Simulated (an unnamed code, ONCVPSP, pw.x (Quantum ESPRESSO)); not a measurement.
pw.x on bcc Th: one setting changed

Potential: optimised norm-conserving Vanderbilt (ONCV), ONCVPSP 4.0.1.1 (patched build), PBE; core [Xe] 4f14 5d10, reference 6s2 6p6 6d2 7s2; waves: 6s+7s: rc 2.90 bohr, ncon 4, nbas 9, qcut 3.5 1/bohr, 2 projectors; 6p: rc 2.70 bohr, ncon 3, nbas 7, qcut 5.3 1/bohr, 2 projectors, debl 0.7 Ha; 6d: rc 2.95 bohr, ncon 4, nbas 7, qcut 3.5 1/bohr, 2 projectors, debl 1.5 Ha; f scattering state at 0.15 Ha: rc 2.80 bohr, ncon 3, nbas 8, qcut 4.3 1/bohr, 2 projectors, debl 0.5 Ha; local part: polynomial inside 1.85 bohr (lpopt 5, dvloc0 2 Ha); core correction: polynomial model core, fcfact 0.55. In the p channel the program set the typed energies aside and used -0.857, 0.250 Ha. In the f channel the program set the typed energies aside and used -0.140, 0.360 Ha.

The reference run (k-mesh 12³, cutoffs 50/200 Ry, Fermi–Dirac 0.01 Ry, mixing_beta 0.4, conv_thr 1e-9, no spin) gives -1.10 GPa at 32.879 Å³/atom, where all-electron LAPW gives -0.33 GPa. This run, with its own iteration cap, changes degauss to 0.02.

```
&control
  calculation='scf', prefix='x', pseudo_dir='./', outdir='./tmp', tstress=.true., disk_io='none'
/
&system
  ibrav=0, nat=1, ntyp=1, ecutwfc=50, ecutrho=200, nbnd=14,
  occupations='smearing', smearing='fd', degauss=0.02
/
&electrons
  conv_thr=1e-09, mixing_beta=0.4, electron_maxstep=60
/
ATOMIC_SPECIES
Th 1.0 Th.UPF
CELL_PARAMETERS angstrom
  -2.01814734 2.01814734 2.01814734
  2.01814734 -2.01814734 2.01814734
  2.01814734 2.01814734 -2.01814734
ATOMIC_POSITIONS crystal
Th 0.0000 0.0000 0.0000
K_POINTS automatic
12 12 12 0 0 0
```

```bash
pw.x < Th.scf.in > Th.scf.out
```

**Question.** How does the run end?

**Answer.** It converges in 6 iterations; the free energy moves by -181.0 meV/atom and the pressure by +1.02 GPa. In a metal, with Fermi–Dirac smearing, F lies below its zero-width value by a term in the square of the width.

```
Message from routine setup:
     using ibrav=0 with symmetry is DISCOURAGED, use correct ibrav instead
     lattice parameter (alat)  =       6.6056  a.u.
     unit-cell volume          =     221.8785 (a.u.)^3
     number of electrons       =        12.00
     number of Kohn-Sham states=           14
     kinetic-energy cutoff     =      50.0000  Ry
     charge density cutoff     =     200.0000  Ry
     scf convergence threshold =      1.0E-09
     Exchange-correlation= PBE
     number of k points=    72  Fermi-Dirac smearing, width (Ry)=  0.0200
     iteration #  1     ecut=    50.00 Ry     beta= 0.40
     total energy              =     -99.40685688 Ry
     estimated scf accuracy    <       0.00256019 Ry
     iteration #  2     ecut=    50.00 Ry     beta= 0.40
     total energy              =     -99.40699248 Ry
     estimated scf accuracy    <       0.00053295 Ry
     iteration #  3     ecut=    50.00 Ry     beta= 0.40
     total energy              =     -99.40708535 Ry
     estimated scf accuracy    <       0.00006244 Ry
     iteration #  4     ecut=    50.00 Ry     beta= 0.40
     total energy              =     -99.40709160 Ry
     estimated scf accuracy    <       0.00000116 Ry
     iteration #  5     ecut=    50.00 Ry     beta= 0.40
     total energy              =     -99.40709191 Ry
     estimated scf accuracy    <       0.00000010 Ry
     iteration #  6     ecut=    50.00 Ry     beta= 0.40
     the Fermi energy is    14.9393 ev
!    total energy              =     -99.40709193 Ry
     estimated scf accuracy    <          5.8E-10 Ry
     smearing contrib. (-TS)   =      -0.03618378 Ry
     The total energy is F=E-TS. E is the sum of the following terms:
     one-electron contribution =       1.10815524 Ry
     hartree contribution      =       6.47664150 Ry
     xc contribution           =     -38.25033604 Ry
     ewald contribution        =     -68.70536886 Ry
     convergence has been achieved in   6 iterations
          total   stress  (Ry/bohr**3)                   (kbar)     P=       -0.79
     Message from routine punch:
     Nothing written, as per user request (disk_io='none')
```

The run took about 30 s on one core of a shared host (Neoverse-N1, 64 threads, 124 GiB, load 57).

Quantum ESPRESSO was version 7.5.
